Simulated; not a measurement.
The elements of this relaxed trial crystal are hidden behind letters.

```
lattice vectors (Å)
   3.2068    0.0000    0.0000
  -1.6034    2.7771    0.0000
   0.0000    0.0000   17.7349
fractional positions
X 0.0000 0.0000 0.8536
X 0.6667 0.3333 0.4428
X 0.3333 0.6667 0.5819
X 0.6667 0.3333 0.7152
Z 0.3333 0.6667 0.9958
Z 0.6667 0.3333 0.1495
Z 0.3333 0.6667 0.2930
Q 0.0000 0.0000 0.0751
```

The calculation used an electronic-structure code, DFT PBE, scalar-relativistic, plane waves, PAW. Settings of the last relaxation (8-atom cell): 420 eV, 12×12×2 k points, Gaussian smearing of 0.10 eV, no spin polarisation.

```
Space group                                : P3m1 (No. 156)
Conventional cell                          : a = 3.207 Å, c = 17.735 Å
Volume per atom                            : 19.74 Å³
Density                                    : 3.34 g/cm³
Energy over the elements                   : −0.54 eV/atom
Gap on the 12×12×2 mesh of the 8-atom cell : 0 eV (a metal)
```

Energies are uncorrected and count from the elements' standard states at the same level.

**Question.** X is an s-block element of period 2, Z is a d-block element of period 5 and Q is a p-block element of period 2. Which elements are they?

**Answer.** X = Li, Z = Zr, Q = O, so the formula is Li4Zr3O. Density times volume gives a mean mass of 3.34 × 19.74/1.6605 = 39.7 u per atom, and this set has 39.7 u. Li on its first site is surrounded by 9 Li at 3.07–3.21 Å and 3 Zr at 3.13 Å; Zr on its first site is surrounded by 3 O at 2.32 Å, 3 Li at 3.13 Å and 9 Zr at 3.21–3.30 Å; O has 6 Zr at 2.27–2.32 Å; 5 more sites not described. Other sets within the hints have nearly the same mass, so mass alone doesn't settle it; this one was computed.

A later test with randomly moved atoms came back to the same energy, though modes that don't fit the test's cell weren't probed. Another cell of the same search, in I4/mmm, lies 39 meV/atom lower, so this cell isn't the stable form at this level.

Wall-clock times with 8 atoms in the input, where recorded: PBE single point, 14 s; PBE cell relaxation (3 runs), 9.1 s to 2.9 min each. They ran on one thread of Intel Xeon 6975P-C (Granite Rapids). Launch command: `dft run input.yaml --threads 1 --pin off --max-ram 2560MiB --backend cpu --events-out ev --progress --plain --runs-dir out`. The times give a sense of scale, and aren't a controlled comparison. The hosts were shared with other jobs. The program was a development build.
